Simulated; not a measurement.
Method: DFT PBE, scalar-relativistic, plane waves, PAW. Several structures of Sn3W were relaxed, and the powder pattern of one of them was computed from 10° to 70° in 2θ (λ = 1.5406 Å; lines under 1 % are left out).

Cu Kα1 powder pattern (kinematic, no thermal factors).
```tsv
2θ (°)	relative intensity
16.77	100
23.81	4
29.27	12
33.92	58
38.07	53
41.87	2
48.73	42
51.90	27
57.87	5
60.70	14
63.46	12
66.16	1
```

Question: Which structure gives it?
A.

```cif
data_structure
_symmetry_space_group_name_H-M 'Pm-3m'
_symmetry_Int_Tables_number 221
_cell_length_a 5.2808
_cell_length_b 5.2808
_cell_length_c 5.2808
_cell_angle_alpha 90.000
_cell_angle_beta 90.000
_cell_angle_gamma 90.000
_cell_volume 147.27
loop_
_atom_site_label
_atom_site_type_symbol
_atom_site_symmetry_multiplicity
_atom_site_Wyckoff_symbol
_atom_site_fract_x
_atom_site_fract_y
_atom_site_fract_z
_atom_site_occupancy
Sn1 Sn 3 d 0.50000 0.00000 0.00000 1
W1 W 1 a 0.00000 0.00000 0.00000 1
```

B.

```cif
data_structure
_symmetry_space_group_name_H-M 'P4/mmm'
_symmetry_Int_Tables_number 123
_cell_length_a 4.9516
_cell_length_b 4.9516
_cell_length_c 3.6036
_cell_angle_alpha 90.000
_cell_angle_beta 90.000
_cell_angle_gamma 90.000
_cell_volume 88.36
loop_
_atom_site_label
_atom_site_type_symbol
_atom_site_symmetry_multiplicity
_atom_site_Wyckoff_symbol
_atom_site_fract_x
_atom_site_fract_y
_atom_site_fract_z
_atom_site_occupancy
Sn1 Sn 2 e 0.00000 0.50000 0.50000 1
Sn2 Sn 1 c 0.50000 0.50000 0.00000 1
W1 W 1 a 0.00000 0.00000 0.00000 1
```

C.

```cif
data_structure
_symmetry_space_group_name_H-M 'P6/mmm'
_symmetry_Int_Tables_number 191
_cell_length_a 5.0563
_cell_length_b 5.0563
_cell_length_c 5.3016
_cell_angle_alpha 90.000
_cell_angle_beta 90.000
_cell_angle_gamma 120.000
_cell_volume 117.38
loop_
_atom_site_label
_atom_site_type_symbol
_atom_site_symmetry_multiplicity
_atom_site_Wyckoff_symbol
_atom_site_fract_x
_atom_site_fract_y
_atom_site_fract_z
_atom_site_occupancy
Sn1 Sn 1 b 0.00000 0.00000 0.50000 1
Sn2 Sn 2 c 0.33333 0.66667 0.00000 1
W1 W 1 a 0.00000 0.00000 0.00000 1
```

Answer: A. Its strongest line, at 2θ = 16.77°, has d = λ/(2 sin θ) = 5.281 Å and is the (1 0 0) reflection of the conventional Pm-3m cell with a = 5.281 Å. The others have their strongest lines at 35.7° (B); 35.5° (C).

The cells needn't be stable.
